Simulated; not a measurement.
An input:

```yaml
crystal:
  lattice:
    - [-3.2835073559, 3.2835073559, 3.2835073559]
    - [3.2835073559, -3.2835073559, 3.2835073559]
    - [3.2835073559, 3.2835073559, -3.2835073559]
  atoms:
    - { symbol: Si, position: [0.2046126197, 0.2046126197, 0.2046126197] }
    - { symbol: Si, position: [0.5, 0.0, 0.2953873803] }
    - { symbol: Si, position: [0.2953873803, 0.5, 0.0] }
    - { symbol: Si, position: [0.0, 0.2953873803, 0.5] }
    - { symbol: Si, position: [0.7953873803, 0.7953873803, 0.7953873803] }
    - { symbol: Si, position: [0.5, 0.0, 0.7046126197] }
    - { symbol: Si, position: [0.7046126197, 0.5, 0.0] }
    - { symbol: Si, position: [0.0, 0.7046126197, 0.5] }
hamiltonian:
  xc: lda
  pseudopotentials:
    kind: paw
    paw:
      Si: "pseudopotentials/Si.paw"
basis:
  ecutwfc: 420
  fft_grid_basis: typed
kpoints:
  mp_grid: { grid: [7, 7, 7], shift: [0, 0, 0] }
magnetization:
  spin_polarized: false
scf:
  occupations: { method: fermi_dirac, width: 0.05 }
```

Terminal output

```
Warning: the record states the generating functional pbe (its physics header spells it `PBE`), which answers neither for hamiltonian.xc's functional nor for the lda family's — results may be inconsistent (PPs are generated against a specific XC)
Engine: dft, x86_64-unknown-linux-gnu
Pseudopotentials: kind: paw
Pseudopotential: Si, paw, valence charge 4, recommended cutoff 420 eV (normal) 
Functional definition: SPW92
  exchange = slater_x
  correlation = pw_c
Crystal: 8 atoms, lattice volume = 141.603 Å³
Basis set: ecut = 420 eV, 2779 PW (Γ)
Bands: 24, of which v1, the nominal top of the filled ones, is band 16 counted from 1 (15 counted from 0)
Symmetry: 24 space group operations
Space group: Ia-3 (ITA 206), of the structure as read, at distance tolerance 5.2e-5 Å
k-points: 24 of 343
Non-local potential: Si, projectors of the file, l = 0: 2, l = 1: 2, l = 2: 2
PAW form: soft (Blöchl's): semilocal exchange-correlation on the pseudo side does not see the compensation charge
PAW frozen core: Si, regenerated for the run's functional, and the local potential with it (the file was generated under x = pbe(κ = 0.804, μ = 0.2195149727645171), c = pbe(β = 0.06672455060314922))
PAW one-centre angular grid: Si, 110 points (default); XC on 64 Gauss nodes
Initial density: superposition of atomic densities (neutral atoms: chi_scale 0, normalization atom), corrected by the library's trained network
Initial wavefunctions: pseudopotential atomic-orbital guess
Functional: x = slater, c = lda
SCF iter   1: F=—  HF=-4868.222675 eV  |F-HF|=—  |Δ(HF+E_count)|=         —  Δρ=4.00e-3  dr2=1.87e-2  ethr=1.77e-3  ⟨swp⟩=7.3  Hψ=3431  notcnv=0  defer=2
SCF iter   2: F=—  HF=-4868.219250 eV  |F-HF|=—  |Δ(HF+E_count)|=   3.43e-3  Δρ=2.24e-3  dr2=5.68e-3  ethr=5.86e-5  ⟨swp⟩=1.4  Hψ=808  notcnv=0  defer=11
SCF iter   3: F=—  HF=-4868.217613 eV  |F-HF|=—  |Δ(HF+E_count)|=   1.64e-3  Δρ=1.91e-4  dr2=4.15e-5  ethr=1.78e-5  ⟨swp⟩=3.0  Hψ=929  notcnv=0  defer=2
automatic band count: iteration 3 solves 23 bands in place of 24: the levels show a gap, and the empty bands left out lie too high to hold charge; the band table lists the bands solved (type scf.n_extra_bands for more)
SCF iter   4: F=—  HF=-4868.217604 eV  |F-HF|=—  |Δ(HF+E_count)|=   9.39e-6  Δρ=1.93e-5  dr2=7.06e-7  ethr=1.30e-7  ⟨swp⟩=2.5  Hψ=941  notcnv=0  defer=2
iter 5 did not close the SCF: its close was put off for the readings that it lacked (scf_convergence_deferred on its scf_iter line)
SCF iter   5: F=-4868.217604 eV  HF=-4868.217604 eV  |F-HF|=2.27e-8  |Δ(HF+E_count)|=   1.11e-7  Δρ=6.02e-6  dr2=6.88e-8  ethr=2.21e-9  ⟨swp⟩=2.0  Hψ=817  notcnv=0  defer=2
SCF iter   6: F=-4868.217604 eV  HF=-4868.217604 eV  |F-HF|=1.06e-10  |Δ(HF+E_count)|=   1.02e-8  Δρ=6.54e-7  dr2=5.23e-10  ethr=2.15e-10  ⟨swp⟩=1.0  Hψ=1586  notcnv=0
SCF 1 converged in 6 iterations: F = -4868.217604 eV  dr2 = 5.23e-10
SCF converged after 6 iterations
Free energy (F): -4868.217604 eV
Harris-Foulkes:  -4868.217604 eV  (|F-HF|=1.06e-10)
Internal energy: -4868.210759 eV  (E = F + TS)
E sigma→0 (E₀):  -4868.214182 eV
Entropy (-TS):   -0.006845 eV (-0.856 meV/atom)
Fermi energy:    7.692868 eV
--- Per-component energies (eV) ---
  E_band       = 72.019598
  E_kinetic    = 327.288100
  E_local      = -140.631806  (includes V_loc(G=0)·N_el)
  E_nonlocal   = 216.191325
  E_hartree    = 35.993972
  E_xc         = -440.893164
  E_vxc        = -380.164249  (∫ρ·V_xc dr)
  E_paw        = -3888.741970  (= ΣΔE_a)
  E_vpaw       = -22.651824  (= ΣTr[D̂ρ^β])
  E_aug_tail   = 0.000046  (compensation charges beyond the density's cutoff)
  E_ewald      = -978.091907
  E_core_change = 0.674646  (= ΣΔE_core)
  E_smearing   = -0.006845  (= −TS)
  E_closure    = 0.000000  (closes the sum)
  Σ components = -4868.217604   (vs F -4868.217604, Δ=0.00e0)
```

Cost: the run behind this (8 atoms in its input) took 3 s of wall time on 2 threads (processor not recorded). The program was a development build.
